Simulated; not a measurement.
**LaPb3 (AuCu3 type): zero-pressure volume and bulk modulus with BLYP**

The task here is to estimate one member of a computed series from the others.

Method: DFT BLYP, scalar-relativistic, plane waves, PAW.

1 further run of the same task is left out (set aside as unsound or not needed).

### The starting structure

It takes space group Pm-3m (No. 221, cubic). The conventional cell has a = 4.906 Å, b = 4.906 Å, c = 4.906 Å, α = 90.00°, β = 90.00°, γ = 90.00°. La (site symmetry m-3m) is surrounded by 12 Pb at 3.47 Å. Pb (site symmetry 4/mmm) has 4 La at 3.47 Å and 8 Pb at 3.47 Å as nearest neighbours.

As a file:

```cif
data_structure
_symmetry_space_group_name_H-M 'P 1'
_symmetry_Int_Tables_number 1
_cell_length_a 4.9060
_cell_length_b 4.9060
_cell_length_c 4.9060
_cell_angle_alpha 90.000
_cell_angle_beta 90.000
_cell_angle_gamma 90.000
_cell_volume 118.08
loop_
_atom_site_label
_atom_site_type_symbol
_atom_site_fract_x
_atom_site_fract_y
_atom_site_fract_z
_atom_site_occupancy
La1 La 0.00000 0.00000 0.00000 1
Pb1 Pb 0.00000 0.50000 0.50000 1
Pb2 Pb 0.50000 0.50000 0.00000 1
Pb3 Pb 0.50000 0.00000 0.50000 1
```

An earlier run on this cell at PBE gave 2.26 GPa at 29.520 Å³/atom (6×6×6 mesh), metallic.

Set-up of the first run:

File input.yaml:

```yaml
crystal:
  lattice:
    - [4.9059984847, 0.0, 0.0]
    - [0.0, 4.9059984847, 0.0]
    - [0.0, 0.0, 4.9059984847]
  atoms:
    - { symbol: La, position: [0.0, 0.0, 0.0] }
    - { symbol: Pb, position: [0.0, 0.5, 0.5] }
    - { symbol: Pb, position: [0.5, 0.5, 0.0] }
    - { symbol: Pb, position: [0.5, 0.0, 0.5] }
basis:
  ecutwfc: 420
  ecutrho_ratio: 4
kpoints:
  mp_grid: { grid: [6, 6, 6] }
hamiltonian:
  xc: blyp
scf:
  occupations: { method: gaussian, width: 0.05 }
output:
  forces: true
  stress: true
  eigenvalues: true
```

On the command line:

```bash
$ dft run input.yaml --threads 4 --pin off --max-ram 6144MiB --backend cpu --events-out ev --progress --plain --runs-dir out
```

Among the steps run: At the given cell; Stepping to 30.724 Å³/atom; Stepping to 33.207 Å³/atom; Volume × 0.98 of the new zero; Volume × 1.02 of the new zero; Volume × 0.96 of the new zero; Volume × 1.04 of the new zero.

One of the session's tables, all rows but one given; the rest of the session is left out.

It belongs to the step «Energy and pressure against volume». 

```
volume (Å³/atom)  energy (meV/atom)  pressure (GPa)
          31.879               6.78            1.76
          32.543                  ?               ?
          33.207               0.00            0.00
          33.871               1.65           -0.73
          34.535               6.15           -1.39
```

Estimate the missing values for volume (Å³/atom) = 32.543.

Worked estimate for «energy (meV/atom)». A straight line through the neighbours (31.879, 6.78) and (33.207, 0.00) gives 6.78 + (0.00 − 6.78) × (32.543 − 31.879) / (33.207 − 31.879) = 3.39; a parabola fitted to 3 rows on both sides gives 1.71.

**Answer.** energy (meV/atom): 1.57; pressure (GPa): 0.83. In «energy (meV/atom)» the line misses by +1.82 and the parabola by +0.14.

Wall time of the runs with 4 atoms in the input, where recorded: PBE single point, 1.4 s; BLYP single point (7 runs), 1.7 to 2 s each. They ran on 4 threads of Arm Neoverse V1. This isn't a like-for-like benchmark. The hosts were shared, and the program was a development build.
